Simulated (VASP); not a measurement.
# From one sheet to two: 2H-MoS2 monolayer, part 2 of 6

Aim: relax 2H-MoS2 monolayer, place its levels against the vacuum, then find how two sheets stack and bind.

VASP 6.6.1, plane waves and PAW; the level of theory is named at each step.

So far. Step 2 (Relaxing the monolayer): The run ended after 5 ionic steps, 0.003 eV below its first step, once forces and stress met EDIFFG = -0.015.

### 3. A second relaxation

Level of this step: optB86b-vdW, no spin polarisation; plane waves and PAW (Mo, S) (VASP).

The plane waves were chosen for the start cell, so the relaxation is repeated from its end.

File INCAR:

```
SYSTEM = MoS2
PREC = Normal
ENCUT = 350
EDIFF = 1E-06
NELM = 120
ISMEAR = 0
SIGMA = 0.03
LREAL = .FALSE.
ALGO = Normal
GGA = MK
AGGAC = 0
LUSE_VDW = .TRUE.
PARAM1 = 0.1234
PARAM2 = 1
LASPH = .TRUE.
NBANDS = 15
LORBIT = 11
LWAVE = .FALSE.
LCHARG = .FALSE.
KPAR = 4
IBRION = 2
NSW = 30
ISIF = 3
EDIFFG = -0.015
POTIM = 0.4
IDIPOL = 3
LDIPOL = .TRUE.
DIPOL = 0.5 0.5 0.5
LATTICE_CONSTRAINTS = .TRUE. .TRUE. .FALSE.
```

File POSCAR:

```
MoS2
1.0
    3.1622533470      0.0000000000      0.0000000000
   -1.5811266735      2.7385917316      0.0000000000
    0.0000000000      0.0000000000     22.0000000000
Mo S
1 2
Direct
    0.3333333333      0.6666666667      0.5000000000
    0.6666666667      0.3333333333      0.4285638535
    0.6666666667      0.3333333333      0.5714361465
```

File KPOINTS:

```
Automatic mesh
0
Gamma
12 12 1
0 0 0
```

Potentials, in the order of the species: Mo and S (PBE family, release 64).

Run with:

```sh
$ mpirun -np 4 vasp_std
```

What it wrote:

```text
[banner, memory and clock lines left out]
running    4 mpi-ranks, on    1 nodes
 distrk:  each k-point on    1 cores,    4 groups
 distr:  one band on    1 cores,    1 groups

 POSCAR found type information on POSCAR MoS
 POSCAR found :  2 types and       3 ions
 [... a notice as in an earlier step ...]

 [... a notice as in an earlier step ...]

 LDA part: xc-table for (Slater+PW92), standard interpolation
 POSCAR, INCAR and KPOINTS ok, starting setup
 FFT: planning ... GRIDC
 FFT: planning ... GRID_SOFT
 FFT: planning ... GRID
 WAVECAR not read
 entering main loop
       N       E                     dE             d eps       ncg     rms          rms(c)
DAV:   1     0.116942502565E+03    0.11694E+03   -0.51646E+03   570   0.651E+02
DAV:   2    -0.597413050843E+01   -0.12292E+03   -0.11526E+03   879   0.161E+02
DAV:   3    -0.178793349824E+02   -0.11905E+02   -0.11777E+02   780   0.609E+01
DAV:   4    -0.181126450039E+02   -0.23331E+00   -0.23277E+00   720   0.101E+01
DAV:   5    -0.181182911989E+02   -0.56462E-02   -0.56456E-02   774   0.154E+00    0.249E+01
DAV:   6    -0.169883307045E+02    0.11300E+01   -0.48837E+00   682   0.167E+01    0.887E+00
DAV:   7    -0.168357114964E+02    0.15262E+00   -0.28026E+00   704   0.145E+01    0.735E+00
DAV:   8    -0.165806323900E+02    0.25508E+00   -0.39262E-01   710   0.566E+00    0.148E+00
DAV:   9    -0.165833245932E+02   -0.26922E-02   -0.64191E-02   689   0.175E+00    0.707E-01
DAV:  10    -0.165786991796E+02    0.46254E-02   -0.11929E-02   745   0.922E-01    0.964E-02
DAV:  11    -0.165780678305E+02    0.63135E-03   -0.11492E-03   731   0.293E-01    0.706E-02
DAV:  12    -0.165777460032E+02    0.32183E-03   -0.10680E-04   731   0.734E-02    0.382E-02
DAV:  13    -0.165768736481E+02    0.87236E-03   -0.58829E-04   743   0.133E-01    0.102E-01
DAV:  14    -0.165766713334E+02    0.20231E-03   -0.90009E-05   731   0.761E-02    0.210E-02
DAV:  15    -0.165766096557E+02    0.61678E-04   -0.26576E-05   689   0.331E-02    0.121E-02
DAV:  16    -0.165766181675E+02   -0.85118E-05   -0.34485E-05   584   0.346E-02    0.106E-02
DAV:  17    -0.165766561350E+02   -0.37968E-04   -0.99945E-06   667   0.165E-02    0.660E-03
DAV:  18    -0.165767135884E+02   -0.57453E-04   -0.86700E-06   696   0.145E-02    0.613E-03
DAV:  19    -0.165767296241E+02   -0.16036E-04   -0.13485E-06   657   0.747E-03    0.236E-03
DAV:  20    -0.165767386731E+02   -0.90491E-05   -0.68834E-07   570   0.457E-03    0.155E-03
DAV:  21    -0.165767426236E+02   -0.39504E-05   -0.16758E-07   572   0.259E-03    0.595E-04
DAV:  22    -0.165767443004E+02   -0.16769E-05   -0.85217E-08   509   0.132E-03    0.418E-04
DAV:  23    -0.165767448035E+02   -0.50307E-06   -0.27995E-08   516   0.721E-04
   1 F= -.16576745E+02 E0= -.16576745E+02  d E =-.165767E+02
 curvature:   0.00 expect dE= 0.000E+00 dE for cont linesearch  0.000E+00
 trial: gam= 0.00000 g(F)=  0.833E-05 g(S)=  0.280E-07 ort = 0.000E+00 (trialstep = 0.100E+01)
 search vector abs. value=  0.836E-05
 reached required accuracy - stopping structural energy minimisation
```

Elapsed: 22 s, on 4 MPI ranks of AMD EPYC 9R45, shared host; peak memory 1.2 GiB.

Parts of OUTCAR (step 3):

```text
  LATTYP: Found a hexagonal cell.
 ALAT       =     3.1622533470
 C/A-ratio  =     6.9570643418

The static configuration has the point symmetry D_3h.

 Found     19 irreducible k-points:

   dimension x,y,z NGX =    14 NGY =   14 NGZ =  108
   dimension x,y,z NGXF=    28 NGYF=   28 NGZF=  216

   ENCUT  =  350.0 eV  25.72 Ry    5.07 a.u.   4.82  4.82 33.56*2*pi/ulx,y,z

   NELECT =      18.0000    total number of electrons

 dipolmoment           0.000000      0.000000      0.000000 electrons x Angstroem

 E-fermi :  -2.8018

 k-point     1 :       0.0000    0.0000    0.0000
  band No.  band energies     occupation
    ...
      5      -5.4883      2.00000
      6      -4.7689      2.00000
      7      -4.3623      2.00000
      8      -4.3623      2.00000
      9      -3.0503      2.00000
     10      -0.0978      0.00000
     11      -0.0978      0.00000
     12       0.0993      0.00000
     13       0.0993      0.00000
     14       2.0364      0.00000
    ...

 k-point     2 :       0.0833   -0.0000    0.0000
  band No.  band energies     occupation
    ...
      5      -5.3778      2.00000
      6      -5.2060      2.00000
      7      -4.5286      2.00000
      8      -4.0856      2.00000
      9      -3.0910      2.00000
     10      -0.2434      0.00000
     11      -0.1991      0.00000
     12      -0.0170      0.00000
     13       0.0757      0.00000
     14       2.2089      0.00000
    ...

Total vdW correction in eV:      3.0603068

  Total        0.0010423      0.0010423     -0.0317537      0.0000000     -0.0000000      0.0000000
  in kB        0.0087651      0.0087651     -0.2670287      0.0000000     -0.0000000      0.0000000
  external PRESSURE =      -0.0831662 kB  Pullay stress =       0.0000000 kB

  energy-cutoff  :      350.00
  volume of cell :      190.52
      direct lattice vectors                 reciprocal lattice vectors
     3.162253347  0.000000000  0.000000000     0.316230197  0.182575590  0.000000000
    -1.581126674  2.738591732  0.000000000     0.000000000  0.365151179  0.000000000
     0.000000000  0.000000000 22.000000000     0.000000000  0.000000000  0.045454545

 POSITION                                       TOTAL-FORCE (eV/Angst)
 -----------------------------------------------------------------------------------
     -0.00000      1.82573     11.00000         0.000000     -0.000000      0.000000
      1.58113      0.91286      9.42840        -0.000000      0.000000     -0.010389
      1.58113      0.91286     12.57160        -0.000000      0.000000      0.010389
 -----------------------------------------------------------------------------------
    total drift:                               -0.000003      0.000002      0.000000

  FREE ENERGIE OF THE ION-ELECTRON SYSTEM (eV)
  ---------------------------------------------------
  free  energy   TOTEN  =       -16.5767448035 eV

  energy  without entropy=      -16.5767448035  energy(sigma->0) =      -16.57674480

Total vdW correction in eV:      3.0603069

 vacuum level on the upper side and lower side of the slab         2.511         2.511

 total charge
# of ion       s       p       d       tot
------------------------------------------
    1        0.414   0.603   4.420   5.437
    2        1.367   2.332   0.000   3.698
    3        1.367   2.332   0.000   3.698
--------------------------------------------------
tot          3.147   5.266   4.420  12.834

[... 4 parts as in an earlier step ...]

[... 6 further parts left out ...]
```

Little changed from the start: no atom moved by 0.005 Å and no cell edge by 0.1 %.

This step gave:

| Quantity | Value |
| --- | --- |
| electronic cycles | 23 |
| Fermi energy | -2.802 eV |

The start already met the threshold, so nothing moved.

### 4. Vacuum level and density of states

A static run writes the electrostatic potential without exchange and correlation (LVHAR), which is flat in the vacuum and gives the level to count from. The dipole correction cancels the field that unlike faces would set up across the vacuum.

File INCAR:

```
SYSTEM = MoS2
PREC = Normal
ENCUT = 350
EDIFF = 1E-06
NELM = 120
ISMEAR = 0
SIGMA = 0.03
LREAL = .FALSE.
ALGO = Fast
GGA = MK
AGGAC = 0
LUSE_VDW = .TRUE.
PARAM1 = 0.1234
PARAM2 = 1
LASPH = .TRUE.
NBANDS = 15
LORBIT = 11
LWAVE = .FALSE.
LCHARG = .TRUE.
IDIPOL = 3
LDIPOL = .TRUE.
DIPOL = 0.5 0.5 0.5
LVHAR = .TRUE.
LVACPOTAV = .TRUE.
NEDOS = 1500
LELF = .TRUE.
```

POSCAR is that of step 3.

KPOINTS is that of step 3.

File KPOINTS_OPT:

```
Line mode
14
Line-mode
Reciprocal
  0.00000000   0.00000000   0.00000000 GAMMA
  0.50000000   0.00000000   0.00000000 M

  0.50000000   0.00000000   0.00000000 M
  0.33333333   0.33333333   0.00000000 K

  0.33333333   0.33333333   0.00000000 K
  0.00000000   0.00000000   0.00000000 GAMMA
```

Run with:

```sh
$ mpirun -np 4 vasp_std
```

What it wrote:

```text
[banner, memory and clock lines left out]
running    4 mpi-ranks, on    1 nodes
 distrk:  each k-point on    4 cores,    1 groups
 distr:  one band on    1 cores,    4 groups

 POSCAR found type information on POSCAR MoS
 POSCAR found :  2 types and       3 ions
 [... a notice as in an earlier step ...]

 [... a notice as in an earlier step ...]

 LDA part: xc-table for (Slater+PW92), standard interpolation
|                                                                             |
|           W    W    AA    RRRRR   N    N  II  N    N   GGGG   !!!           |
|           W    W   A  A   R    R  NN   N  II  NN   N  G    G  !!!           |
|           W    W  A    A  R    R  N N  N  II  N N  N  G       !!!           |
|           W WW W  AAAAAA  RRRRR   N  N N  II  N  N N  G  GGG   !            |
|           WW  WW  A    A  R   R   N   NN  II  N   NN  G    G                |
|           W    W  A    A  R    R  N    N  II  N    N   GGGG   !!!           |
|                                                                             |
|     The number of bands has been changed from the values supplied in        |
|     The orbitals not found in the WAVECAR file will be initialized with     |
|     random numbers, which is usually adequate. For correlated               |
|     calculations, however, you should redo the groundstate calculation.     |
|     I found NBANDS = 15. Now, NBANDS = 16.                                  |
|                                                                             |

 POSCAR, INCAR and KPOINTS ok, starting setup
 FFT: planning ... GRIDC
 FFT: planning ... GRID_SOFT
 FFT: planning ... GRID
 WAVECAR not read
 entering main loop
       N       E                     dE             d eps       ncg     rms          rms(c)
DAV:   1     0.110146687647E+03    0.11015E+03   -0.51397E+03   608   0.612E+02
DAV:   2    -0.693377610669E+01   -0.11708E+03   -0.10859E+03   920   0.152E+02
DAV:   3    -0.179032617404E+02   -0.10969E+02   -0.10834E+02   808   0.561E+01
DAV:   4    -0.181123834482E+02   -0.20912E+00   -0.20884E+00   752   0.928E+00
DAV:   5    -0.181182923523E+02   -0.59089E-02   -0.59083E-02   864   0.150E+00    0.249E+01
RMM:   6    -0.169483435873E+02    0.11699E+01   -0.41902E+00   679   0.103E+01    0.869E+00
RMM:   7    -0.167265090395E+02    0.22183E+00   -0.10806E+00   633   0.602E+00    0.711E+00
RMM:   8    -0.165905980017E+02    0.13591E+00   -0.62238E-01   702   0.438E+00    0.145E+00
RMM:   9    -0.165785229217E+02    0.12075E-01   -0.70188E-02   719   0.209E+00    0.503E-01
RMM:  10    -0.165784477580E+02    0.75164E-04   -0.13728E-02   755   0.714E-01    0.209E-01
RMM:  11    -0.165775860999E+02    0.86166E-03   -0.20802E-03   748   0.323E-01    0.994E-02
RMM:  12    -0.165771712667E+02    0.41483E-03   -0.98150E-04   784   0.168E-01    0.349E-02
RMM:  13    -0.165766242917E+02    0.54697E-03   -0.47403E-04   737   0.117E-01    0.401E-02
RMM:  14    -0.165766034068E+02    0.20885E-04   -0.98920E-05   792   0.561E-02    0.220E-02
RMM:  15    -0.165766192749E+02   -0.15868E-04   -0.53640E-05   744   0.436E-02    0.194E-02
RMM:  16    -0.165766560653E+02   -0.36790E-04   -0.28769E-05   746   0.266E-02    0.784E-03
RMM:  17    -0.165767078295E+02   -0.51764E-04   -0.12275E-05   730   0.170E-02    0.379E-03
RMM:  18    -0.165767262065E+02   -0.18377E-04   -0.26036E-06   592   0.898E-03    0.169E-03
RMM:  19    -0.165767379702E+02   -0.11764E-04   -0.13447E-06   602   0.542E-03    0.203E-03
RMM:  20    -0.165767414844E+02   -0.35142E-05   -0.31050E-07   511   0.277E-03    0.762E-04
RMM:  21    -0.165767449253E+02   -0.34409E-05   -0.23586E-07   515   0.235E-03    0.481E-04
RMM:  22    -0.165767448248E+02    0.10052E-06   -0.29609E-08   298   0.108E-03
|                                                                             |
|           W    W    AA    RRRRR   N    N  II  N    N   GGGG   !!!           |
|           W    W   A  A   R    R  NN   N  II  NN   N  G    G  !!!           |
|           W    W  A    A  R    R  N N  N  II  N N  N  G       !!!           |
|           W WW W  AAAAAA  RRRRR   N  N N  II  N  N N  G  GGG   !            |
|           WW  WW  A    A  R   R   N   NN  II  N   NN  G    G                |
|           W    W  A    A  R    R  N    N  II  N    N   GGGG   !!!           |
|                                                                             |
|     Did not find any points to average over, which means that no vacuum     |
|     field-free region was found. Please increase the size of  your cell     |
|     in the dimension of the dipole correction to obtain accurate            |
|     workfunction values.                                                    |
|                                                                             |

   1 F= -.16576745E+02 E0= -.16576745E+02  d E =-.467713E-12
 Start KPOINTS_OPT (optional k-point list driver)
k-point batch [1-19\42]
       N       E                     dE             ncg
DAV:   1    -0.290182554561E+03   -0.68455E+04      608
DAV:   2    -0.248797538210E+04   -0.21978E+04      968
DAV:   3    -0.269155058312E+04   -0.20358E+03      784
DAV:   4    -0.269491590325E+04   -0.33653E+01      744
DAV:   5    -0.269500663387E+04   -0.90731E-01      832
DAV:   6    -0.269500958357E+04   -0.29497E-02      808
DAV:   7    -0.269500967111E+04   -0.87546E-04      872
DAV:   8    -0.269500967539E+04   -0.42783E-05      720
DAV:   9    -0.269500967562E+04   -0.22624E-06      584
[...]
k-point batch [39-42\42]
       N       E                     dE             ncg
DAV:   1     0.708893965477E+04   -0.19740E+03      128
DAV:   2     0.670183693821E+04   -0.38710E+03      176
DAV:   3     0.665942042345E+04   -0.42417E+02      176
DAV:   4     0.665839747193E+04   -0.10230E+01      176
DAV:   5     0.665838238634E+04   -0.15086E-01      136
DAV:   6     0.665838163514E+04   -0.75119E-03      200
DAV:   7     0.665838163214E+04   -0.30049E-05      144
DAV:   8     0.665838163203E+04   -0.11087E-06      144
```

Wall time 11 s (4 MPI ranks); peak memory 0.78 GiB.

From OUTCAR (step 4):

```text
The static configuration has the point symmetry D_3h.

 Found     19 irreducible k-points:

   k-points           NKPTS =     19   k-points in BZ     NKDIM =     19   number of bands    NBANDS=     16

   NELECT =      18.0000    total number of electrons

 E-fermi :  -2.8153

 k-point     1 :       0.0000    0.0000    0.0000
  band No.  band energies     occupation
    ...
      5      -5.4883      2.00000
      6      -4.7689      2.00000
      7      -4.3622      2.00000
      8      -4.3622      2.00000
      9      -3.0503      2.00000
     10      -0.0977      0.00000
     11      -0.0977      0.00000
     12       0.0993      0.00000
     13       0.0993      0.00000
     14       2.0354      0.00000
    ...

 k-point     2 :       0.0833   -0.0000    0.0000
  band No.  band energies     occupation
    ...
      5      -5.3778      2.00000
      6      -5.2060      2.00000
      7      -4.5286      2.00000
      8      -4.0855      2.00000
      9      -3.0910      2.00000
     10      -0.2433      0.00000
     11      -0.1991      0.00000
     12      -0.0169      0.00000
     13       0.0758      0.00000
     14       2.2076      0.00000
    ...

Total vdW correction in eV:      3.0603060

  Total        0.0009180      0.0009180     -0.0321957     -0.0000000     -0.0000000      0.0000000
  in kB        0.0077195      0.0077195     -0.2707457     -0.0000000     -0.0000000      0.0000000
  external PRESSURE =      -0.0851022 kB  Pullay stress =       0.0000000 kB

 POSITION                                       TOTAL-FORCE (eV/Angst)
 -----------------------------------------------------------------------------------
     -0.00000      1.82573     11.00000        -0.000000      0.000000      0.000000
      1.58113      0.91286      9.42840         0.000000     -0.000000     -0.010092
      1.58113      0.91286     12.57160         0.000000     -0.000000      0.010092
 -----------------------------------------------------------------------------------
    total drift:                               -0.000003      0.000002      0.000000

  FREE ENERGIE OF THE ION-ELECTRON SYSTEM (eV)
  ---------------------------------------------------
  free  energy   TOTEN  =       -16.5767448248 eV

  energy  without entropy=      -16.5767448248  energy(sigma->0) =      -16.57674482

Total vdW correction in eV:      3.0603052

 vacuum level on the upper side and lower side of the slab         3.137         3.137

[... 9 parts as in an earlier step ...]

[... 5 further parts left out ...]
```

Numbers from this step:

```yaml
electronic_cycles: 22
fermi_energy: -2.815 eV
least_gap_on_mesh_and_path: 1.754 eV
least_direct_gap_on_mesh_and_path: 1.754 eV
vacuum_levels: 3.137, 3.137 eV
ionisation_potentials_of_the_upper_and_lower_face: 6.087, 6.087 eV
electron_affinities_of_the_upper_and_lower_face: 4.332, 4.332 eV
```

The electronic bands at the labelled points (eV, zero at the valence-band top; v1 is the highest filled band, c1 the lowest empty one):

| point | v4 | v3 | v2 | v1 | c1 | c2 | c3 | c4 |
| --- | --- | --- | --- | --- | --- | --- | --- | --- |
| Γ | -1.82 | -1.41 | -1.41 | -0.10 | 2.85 | 2.85 | 3.05 | 3.05 |
| 0.54 of the way | -2.51 | -1.58 | -1.41 | -0.84 | 2.15 | 2.34 | 3.05 | 3.90 |
| M | -3.11 | -1.90 | -0.86 | -0.64 | 2.27 | 2.77 | 3.94 | 4.31 |
| 0.46 of the way | -3.13 | -2.16 | -1.90 | -0.31 | 2.21 | 3.01 | 3.55 | 4.40 |
| K | -3.51 | -2.89 | -2.18 | 0.00 | 1.75 | 3.00 | 3.54 | 4.94 |
| 0.46 of the way | -3.25 | -1.98 | -1.10 | -0.79 | 1.91 | 2.52 | 2.78 | 4.28 |
| Γ | -1.82 | -1.41 | -1.41 | -0.10 | 2.85 | 2.85 | 3.05 | 3.05 |

Of the projections kept (Mo, S), the largest for each band there; the rest of the weight can lie on other orbitals:

| point | v4 | v3 | v2 | v1 | c1 | c2 | c3 | c4 |
| --- | --- | --- | --- | --- | --- | --- | --- | --- |
| Γ | S 0.89 | Mo 0.65 | Mo 0.65 | Mo 0.81 | S 0.52 | S 0.52 | S 0.60 | S 0.60 |
| M | Mo 0.60 | S 0.70 | S 0.79 | Mo 0.72 | Mo 0.96 | Mo 0.91 | Mo 0.64 | Mo 0.60 |
| K | S 0.59 | S 0.80 | S 0.60 | Mo 0.85 | Mo 0.92 | Mo 0.78 | Mo 0.80 | Mo 0.70 |
| Γ | S 0.89 | Mo 0.65 | Mo 0.65 | Mo 0.81 | S 0.52 | S 0.52 | S 0.60 | S 0.60 |

Zero at the Fermi level. The planar average of the electrostatic potential by height:

| height (Å) | planar average of the electrostatic potential (eV) |
| --- | --- |
| 0 | 5.95 |
| 1 | 5.95 |
| 2 | 5.95 |
| 3 | 5.95 |
| 4 | 5.95 |
| 5 | 5.95 |
| 6 | 5.95 |
| 7 | 5.92 |
| 8 | 5.34 |
| 9 | -7.19 |
| 10 | -7.05 |
| 11 | -8.38 |
| 12 | -7.05 |
| 13 | -7.19 |
| 14 | 5.34 |
| 15 | 5.92 |
| 16 | 5.95 |
| 17 | 5.95 |
| 18 | 5.95 |
| 19 | 5.95 |
| 20 | 5.95 |
| 21 | 5.95 |

Density of states in the PAW spheres, an atom over height of the layer and energy from the Fermi level.

Values in states/eV, 22 rows by 3 columns, each cell a mean:
```
0.00 0.00 0.00
0.00 0.05 0.00
0.15 1.08 0.15
0.27 1.67 0.27
0.45 0.64 0.45
0.66 0.65 0.66
0.69 0.99 0.69
0.42 0.90 0.42
0.24 0.61 0.24
0.64 1.27 0.64
0.44 0.87 0.44
0.72 1.21 0.72
0.22 0.40 0.22
0.22 0.31 0.22
0.54 1.11 0.54
0.41 0.84 0.41
0.11 0.19 0.11
0.00 0.00 0.00
0.00 0.00 0.00
0.00 0.00 0.00
0.00 0.00 0.00
0.00 0.00 0.00
```
Columns: height of the layer (Å) from 9.4 to 12.6; rows upwards: energy from the Fermi level (eV) from -7.9 to 0.5.

Valence density in the ca plane at fractional y = 0.333, with atoms of S within 0.2 Å of it. It is the smooth field of the valence electrons, not physical close to the nuclei.

Values in units of 1e-1 e/Å³, 5 rows by 16 columns, each cell a mean:
```
0.0 0.0 0.0 0.0 0.0 0.2 4.5 9.2 4.0 5.1 9.1 3.0 0.1 0.0 0.0 0.0
0.0 0.0 0.0 0.0 0.0 0.4 7.4 6.5 4.7 6.5 6.5 5.4 0.2 0.0 0.0 0.0
0.0 0.0 0.0 0.0 0.0 0.2 4.6 9.1 4.0 5.2 9.1 3.1 0.1 0.0 0.0 0.0
0.0 0.0 0.0 0.0 0.0 0.1 1.1 3.0 3.5 3.3 2.8 0.7 0.1 0.0 0.0 0.0
0.0 0.0 0.0 0.0 0.0 0.1 1.0 2.8 3.4 3.2 2.6 0.7 0.0 0.0 0.0 0.0
```
Columns run along c (16.0 Å, from fractional 0.10 to 0.83 of the cell), rows up along a (3.2 Å). Atoms in or near the plane, at fractional coordinates: S at (0.43, 0.67), S at (0.57, 0.67).

ELF in the ca plane at fractional y = 0.333, with atoms of S within 0.2 Å of it. It is the smooth field of the valence electrons, not physical close to the nuclei.

Ten even steps from '0' (0.00) to '9' (0.94), each cell a mean:
```
00000000000000246898887422588898754100000000
00000000000000368998677523676799975100000000
00000000000003478998357523674599985100000000
00000000000000458998778523687799974000000000
00000000000000145788886322578888642100000000
00000000000000101234543221235432100000000000
00000000000000000001221111112210000000000000
00000000000000211345653222246654210000000000
```
Columns run along c (16.0 Å, from fractional 0.10 to 0.83 of the cell), rows up along a (3.2 Å). Atoms in or near the plane, at fractional coordinates: S at (0.43, 0.67), S at (0.57, 0.67).

The map of layer states is cut here 0.5 eV above the Fermi level, so it leaves out the states above that.

The vacuum level lies 6.09 eV above the highest filled level at the upper face; both faces agree, as the slab has next to no dipole.

The program found no field-free point at its default tolerance, but its printed level agrees with the flat part of the planar average.

(Part 2 of 6 ends here.)

[Lines on the potential files, build, host, timing and source positions are cut from VASP's logs without a mark.]

[Logs are printed without paths, hosts, clocks, repeated set-up lines and the standing remarks that a program may print on its own settings, such as how far it seeks lower states.]

[Hosts, paths, dates, database ids (printed as entryN), source tags and the programs' standing remarks are cut or masked in the printed files.]

[Runs that stopped without an error message from VASP are left out.]

[In band tables of VASP the shares of atoms and orbitals are scaled to a sum of 1 inside the atoms' spheres.]
